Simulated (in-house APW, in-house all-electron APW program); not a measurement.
## ZrV₂: the change of pressure with volume per atom

All results are calculated (in-house APW research code). All-electron LAPW DFT of a crystal on the k mesh given, cartesian forces, stress positive in compression, open shells may miss their lowest state; pressure of the cell as given.

Cell of the first row (space group Fd-3m, No. 227):
```
CELL_PARAMETERS angstrom
0.00000 3.45330 3.45330
3.45330 0.00000 3.45330
3.45330 3.45330 0.00000
ATOMIC_POSITIONS crystal
Zr 0.12500 0.12500 0.12500
Zr 0.87500 0.87500 0.87500
V 0.50000 0.50000 0.50000
V 0.50000 0.50000 0.00000
V 0.50000 0.00000 0.50000
V 0.00000 0.50000 0.50000
```

Settings of every row: k mesh 6x6x6; k shift 0x0x0; occupations Fermi-Dirac; smearing width 0.1 eV; functional PBE; relativity Dirac cores; nucleus point; spin none.

Atom start moment: 0 on all atoms.

Limits: coarse k mesh; no spin, though the cell may be magnetic.

Limits of some rows: some atoms lie unusually close (a squeezed, shaken or made-up cell) (row 1); some values come from an older all-electron program with a correction for relativity (row 1, 4).

| row | volume per atom (Å³) | pressure (GPa) |
| --- | --- | --- |
| 1 | 13.728 | 37.64 |
| 2 | 15.444 | 11.76 |
| 3 | 16.13 | 4.58 |
| 4 | 17.16 | ? |
| 5 | 18.189 | -10.16 |

Question: what pressure should row 4 give?

Worked fit of pressure. Take u = (V_r/V)^(2/3) − 1 with V_r = 15.787 Å³ an atom, which is twice the finite (Eulerian) strain; such expansions in the strain, on which the Birch-Murnaghan equation of state is built, carry the rest volume and the bulk modulus. The shown rows have u = 0.09764, 0.01475, -0.01423, -0.0901. Least squares give pressure = 7.99 + 250.43 × u + 544.6 × u² GPa; a straight line predicts inner rows, each left out in turn, worse (root mean square 3.2 against 0.088 GPa). The rows lie off it by 0.01, -0.04, 0.04, -0.01. The pressure vanishes at u = -0.0345, or V = 16.64 Å³ an atom, and there the bulk modulus at fixed shape and fractions is B = −V dP/dV = (2/3)(1 + u) dP/du = 137 GPa. The withheld row has u = -0.05408, so the fit gives 7.99 + 250.43 × (-0.05408) + 544.6 × (-0.05408)² = -3.96 GPa.

The calculation gave -3.85 GPa. The fit lies 0.11 GPa (2.9 % of the value, 0.23 % of the column's range) below it; its largest miss of a shown row is 0.04 GPa.
